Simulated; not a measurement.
The computed numbers are results of PBE, scalar-relativistic (no spin polarisation) in a plane-wave PAW code at 420 eV, 10×10×6 k-mesh, Gaussian smearing of 0.05 eV; PAW files: the program's generated set soft_2.

The calculation on XSb2, where X is one element, gave:

- Space group: P-3m1 (No. 164)
- Conventional cell: a = 3.709 Å, b = 3.709 Å, c = 5.889 Å, α = 90.00°, β = 90.00°, γ = 120.00°
- Volume: 23.39 Å³/atom
- Band gap: zero (metallic)
- Density of states at the Fermi level: 1.1 states/(eV·atom)
- Bader charges: X -0.64; Sb 0.32 e
- Formation energy from the elements (0 K, uncorrected): 0.36 eV/atom (unstable against the elements)
- Bulk modulus (Birch–Murnaghan): 61 GPa

Sites: X on 1a, Sb on 2d.

Question: Which element is X?
A. Pt
B. Re
C. Os
D. Ir

Answer: C. X is Os, so the compound is OsSb2.

This is a trial structure; measured cells of the compound in the Crystallography Open Database are in space group Pnnm.

The equation of state has an unusual shape (B0′ outside 2.8 to 7.5), so B0 is less sure. No spin–orbit coupling, a notable omission for heavy elements.

Wall times with 3 atoms in the input, where recorded: PBE fixed-volume relaxation (7 runs), 16 to 24 s each; PBE single point, 28 s. They ran on 2 threads of Arm Neoverse V1. Each time covers all that its run computed. The hosts were shared, so the times are rough. The program was a development build.
